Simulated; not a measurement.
All numbers below come from DFT PBE, scalar-relativistic, plane waves, PAW. Settings: cutoff 420 eV, Γ-centred meshes spaced at most about 0.3 Å⁻¹, and about 0.25 Å⁻¹ or finer for metals (2π included), Gaussian smearing. No spin polarisation in the final relaxations.

Temperature and zero-point effects are left out.

Two forms of Cu3Ni were relaxed alike.

A.

```xyz
4
Lattice="2.5522 0.0000 0.0000 0.0000 3.5664 0.0000 0.0000 0.0000 5.1071" Properties=species:S:1:pos:R:3 pbc="T T T"
Cu    1.2761    1.7832    1.2572
Cu    0.0000    0.0000    2.5535
Cu    1.2761    1.7832    3.8498
Ni    0.0000    0.0000    0.0000
```

B.

```xyz
4
Lattice="2.5319 0.0000 0.0000 -1.2660 2.1927 0.0000 0.0000 0.0000 8.3831" Properties=species:S:1:pos:R:3 pbc="T T T"
Cu    0.0000    1.4618    4.1915
Cu    1.2660    0.7309    2.0675
Cu    1.2660    0.7309    6.3156
Ni    0.0000    1.4618    0.0000
```

Question: Which would you expect to be lower, and how large is the difference?

Answer: They are level within the accuracy (2 meV/atom apart, with A the lower in these runs). A has Cu and Ni ordered on fcc sites, space group Pmmm (No. 47), 11.6 Å³/atom and no gap on its mesh; B has Cu and Ni ordered on hcp sites, space group P-6m2 (No. 187), 11.6 Å³/atom and no gap. Counting all near atoms (those within 1.25 times the shortest distance at each site), A and B both have Cu 12, Ni 12. Both come from invented guesses.

The k mesh leaves some 4 meV/atom of noise in the energy of each metallic cell. Trial moments died out on the coarse mesh in Pmmm and P-6m2; another magnetic start might hold. With atoms moved at random, Pmmm came back. Other cells relaxed within their symmetry can be saddle points.

Wall time of the runs with 4 atoms in the input, where recorded: PBE single point (2 runs), 7.6 to 12 s each; PBE cell relaxation (2 runs), 72 s to 2.2 min each. They ran on one thread of AMD EPYC 9R45 (Zen 5). Launch command: `dft run input.yaml --threads 1 --pin off --max-ram 2560MiB --backend cpu --events-out ev --progress --plain --runs-dir out`. The times give a sense of scale, and aren't a controlled comparison. The hosts were shared, and the program was a development build.
